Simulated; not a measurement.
Migration: Zn started in the widest void in zincblende ZnSe, 65 atoms, charge +2

These are results of DFT, PBEsol, PAW, plane waves, not measurements.

Command:

```sh
dft run in.yaml --threads 8 --pin off --max-ram 118750MiB --runs-dir r --events-out ev --progress --plain --backend cuda --devices 0, --max-vram 170GiB
```

The input less its lattice and atoms:

```yaml
crystal:
  symmetry: { detect: false }
kpoints:
  mp_grid: { grid: [1, 1, 1], shift: [0.25, 0.25, 0.25] }
hamiltonian:
  xc: pbesol
total_charge: 2
scf:
  occupations: { method: fermi_dirac, width: 0.01 }
neb:
  images: 5
  f_tol: 0.06
  max_iterations: 90
  relax_end_points: true
```

First end, relaxed:

```xyz
65
Lattice="11.2667 0.0000 0.0000 0.0000 11.2667 0.0000 0.0000 0.0000 11.2667" Properties=species:S:1:pos:R:3 pbc="T T T"
Zn    0.0019    0.0023    0.0035
Zn    0.0000    0.0013    5.6206
Zn    0.0047    5.6376   11.2573
Zn    0.0001    5.6332    5.6341
Zn    5.6366    0.0062   11.2574
Zn    5.6322    0.0011    5.6339
Zn    5.6357    5.6377    0.1251
Zn    5.6360    5.6377    5.5031
Zn    2.8052    2.8064    0.0082
Zn    2.7062    2.7067    5.5191
Zn    2.7039    8.5717    0.1170
Zn    2.8053    8.4640    5.6174
Zn    8.5722    2.7033    0.1181
Zn    8.4630    2.8062    5.6176
Zn    8.4678    8.4686    0.0131
Zn    8.5726    8.5727    5.5156
Zn    2.8081    0.0010    2.8127
Zn    2.8220    0.0013    8.4452
Zn    2.8218    5.6332    2.8127
Zn    2.6916    5.6368    8.4481
Zn    8.4580    0.0022    2.8149
Zn    8.4448    0.0059    8.4492
Zn    8.4451    5.6371    2.8171
Zn    8.5795    5.6378    8.4485
Zn    0.0009    2.8088    2.8125
Zn   11.2666    2.8232    8.4446
Zn    0.0019    8.4588    2.8139
Zn    0.0056    8.4459    8.4484
Zn    5.6326    2.8232    2.8123
Zn    5.6360    2.6926    8.4473
Zn    5.6370    8.4463    2.8163
Zn    5.6371    8.5811    8.4473
Zn    5.6289    5.6275    8.4419
Se    1.4037    1.4042    1.4047
Se    1.3961    1.3973    7.0504
Se    1.3988    7.0261    1.4121
Se    1.3943    7.0567    7.0165
Se    7.0254    1.3995    1.4126
Se    7.0560    1.3947    7.0166
Se    7.0615    7.0619    1.4166
Se    7.0542    7.0553    7.0231
Se    4.2057    4.2068    1.4133
Se    4.2019    4.2030    7.0133
Se    4.2459    9.8697    1.4138
Se    4.2056    9.8691    7.0179
Se    9.8688    4.2467    1.4142
Se    9.8676    4.2070    7.0180
Se    9.8638    9.8648    1.4095
Se    9.8685    9.8695    7.0585
Se    4.2377    1.3976    4.2085
Se    4.2049    1.3954    9.8680
Se    4.2047    7.0573    4.2058
Se    4.2112    7.0560    9.8661
Se    9.8596    1.4045    4.2157
Se    9.8667    1.3997    9.8376
Se    9.8665    7.0260    4.2110
Se    9.8716    7.0624    9.8733
Se    1.3967    4.2384    4.2090
Se    1.3940    4.2058    9.8680
Se    1.4032    9.8606    4.2158
Se    1.3993    9.8671    9.8378
Se    7.0559    4.2057    4.2066
Se    7.0551    4.2116    9.8672
Se    7.0252    9.8668    4.2117
Se    7.0610    9.8722    9.8736
```

The last end differs by the jump below and was relaxed too.

Atom 33 (Zn) jumps. The converged band:

```csv
image,path length (Å),energy (eV),x of the mover (Å),y (Å),z (Å)
0,0.00,0.000,5.629,5.628,8.442
1,0.45,0.107,5.821,5.821,8.633
2,0.91,0.325,6.068,6.069,8.881
3,1.36,0.443,6.320,6.321,9.133
4,1.81,0.476,6.568,6.569,9.380
5,2.31,0.432,6.831,6.832,9.643
6,2.80,0.392,7.052,7.053,9.865
```

Highest image (4):

```xyz
65
Lattice="11.2667 0.0000 0.0000 0.0000 11.2667 0.0000 0.0000 0.0000 11.2667" Properties=species:S:1:pos:R:3 pbc="T T T"
Zn   11.2580   11.2588   11.2624
Zn    0.0130    0.0138    5.6147
Zn    0.0255    5.6345    0.0027
Zn    0.0291    5.6463    5.6040
Zn    5.6336    0.0263    0.0027
Zn    5.6455    0.0299    5.6040
Zn    5.5368    5.5378    0.2396
Zn    5.5950    5.5959    5.6087
Zn    2.7729    2.7737   11.2364
Zn    2.8066    2.8074    5.6188
Zn    2.7901    8.5608    0.1054
Zn    2.7730    8.4252    5.5851
Zn    8.5601    2.7908    0.1055
Zn    8.4243    2.7737    5.5851
Zn    8.4539    8.4547   11.2659
Zn    8.5600    8.5608    5.6021
Zn    2.8025    0.0138    2.8252
Zn    2.7918    0.0299    8.4577
Zn    2.7918    5.6463    2.8413
Zn    2.7965    5.5959    8.4072
Zn    8.4503   11.2588    2.8034
Zn    8.4572    0.0263    8.4458
Zn    8.4572    5.6344    2.8376
Zn    8.6941    5.5379    8.3491
Zn    0.0130    2.8034    2.8252
Zn    0.0292    2.7927    8.4577
Zn   11.2580    8.4512    2.8034
Zn    0.0255    8.4581    8.4457
Zn    5.6455    2.7926    2.8413
Zn    5.5950    2.7973    8.4071
Zn    5.6336    8.4581    2.8376
Zn    5.5372    8.6950    8.3490
Zn    6.5679    6.5685    9.3802
Se    1.3890    1.3898    1.3991
Se    1.4071    1.4079    7.0294
Se    1.4178    7.0479    1.4006
Se    1.4060    7.0365    7.0404
Se    7.0471    1.4186    1.4006
Se    7.0357    1.4068    7.0404
Se    7.0352    7.0360    1.4078
Se    7.0500    7.0508    7.0176
Se    4.1324    4.1332    1.4671
Se    4.2142    4.2150    7.0264
Se    4.2612    9.8952    1.4398
Se    4.1324    9.9224    6.9446
Se    9.8944    4.2621    1.4398
Se    9.9216    4.1333    6.9446
Se    9.8420    9.8429    1.3875
Se    9.8944    9.8952    7.0734
Se    4.2172    1.4079    4.2192
Se    4.2283    1.4069    9.8479
Se    4.2283    7.0365    4.2182
Se    4.2054    7.0508    9.8621
Se    9.8536    1.3898    4.2012
Se    9.8552    1.4186    9.8593
Se    9.8552    7.0479    4.2299
Se    9.8625    7.0360    9.8473
Se    1.4070    4.2180    4.2192
Se    1.4060    4.2291    9.8479
Se    1.3890    9.8545    4.2012
Se    1.4178    9.8560    9.8593
Se    7.0357    4.2291    4.2182
Se    7.0500    4.2062    9.8622
Se    7.0471    9.8560    4.2299
Se    7.0352    9.8633    9.8473
```

**Question.** What are the barriers forward and back?

**Answer.** 0.476 eV forward and 0.085 eV back, at the single k point (¼, ¼, ¼) without its symmetry partners and without charge corrections. The two differ because the ends are different sites or relaxed into different distortions; from the lower end the barrier is the larger one. The one k point singles out an axis, so the ends can be distorted along it and jumps that symmetry makes equal can differ. The highest image climbed; that it is a first-order saddle isn't proved.

Time: 27 s of wall time on one NVIDIA GB200 with 8 processor threads, on a host shared with other runs; peak host memory 3.1 GiB.
